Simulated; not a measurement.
# SrNi2Ge2: the cost of one run

Computed with an electronic-structure code (DFT PBEsol, scalar-relativistic, plane waves, PAW, unless a step's input says otherwise).

### 1 The structure to begin with

The structure is tetragonal, space group I4/mmm (No. 139). Conventional cell: a = 4.155 Å, b = 4.155 Å, c = 10.328 Å, α = 90.00°, β = 90.00°, γ = 90.00°. Sr (site symmetry 4/mmm) has 10 Ge at 3.29 to 3.69 Å and 8 Ni at 3.31 Å as nearest neighbours. Around Ni (site symmetry -4m2) lie 4 Ge at 2.35 Å. Around Ge (site symmetry 4mm) lie 4 Ni at 2.35 Å.

As a file:

```cif
data_structure
_symmetry_space_group_name_H-M 'I4/mmm'
_symmetry_Int_Tables_number 139
_cell_length_a 4.1552
_cell_length_b 4.1552
_cell_length_c 10.3284
_cell_angle_alpha 90.000
_cell_angle_beta 90.000
_cell_angle_gamma 90.000
_cell_volume 178.33
loop_
_atom_site_label
_atom_site_type_symbol
_atom_site_symmetry_multiplicity
_atom_site_Wyckoff_symbol
_atom_site_fract_x
_atom_site_fract_y
_atom_site_fract_z
_atom_site_occupancy
Sr1 Sr 2 a 0.00000 0.00000 0.00000 1
Ni1 Ni 4 d 0.50000 0.00000 0.25000 1
Ge1 Ge 4 e 0.50000 0.50000 0.14300 1
```

The structure comes from the Materials Project (structure only).

(A quick probe on a coarse mesh, which set the mesh and smearing, is not shown.)

### 3 Relaxing cell and atoms

Contents of input.yaml:

```yaml
crystal:
  lattice:
    - [-2.0776123641, 2.0776123641, 5.1642052499]
    - [2.0776123641, -2.0776123641, 5.1642052499]
    - [2.0776123641, 2.0776123641, -5.1642052499]
  atoms:
    - { symbol: Sr, position: [0.0, 0.0, 0.0] }
    - { symbol: Ni, position: [0.25, 0.75, 0.5] }
    - { symbol: Ni, position: [0.75, 0.25, 0.5] }
    - { symbol: Ge, position: [0.64300362, 0.64300362, 0.0] }
    - { symbol: Ge, position: [0.35699638, 0.35699638, 0.0] }
basis:
  ecutwfc: 420
kpoints:
  mp_grid: { grid: [12, 12, 12] }
hamiltonian:
  xc: pbesol
scf:
  occupations: { method: gaussian, width: 0.1 }
output:
  forces: true
  stress: true
  eigenvalues: true
  write_density: true
  write_potential: true
  elf: true
  volumetric_format: npy
relax:
  adjacent_minimum: "off"
  f_tol: 0.005
  max_steps: 80
  cell: { stress_tol: 0.05 }
```

On the command line:

```
dft run input.yaml --threads 1 --pin off --max-ram 2560MiB --backend cpu --events-out ev --progress --plain --runs-dir out
```

Q: Estimate wall time and peak memory on 1 thread of Arm Neoverse V1, shared host.

About 4.5 min, with a peak of 0.75 GiB.
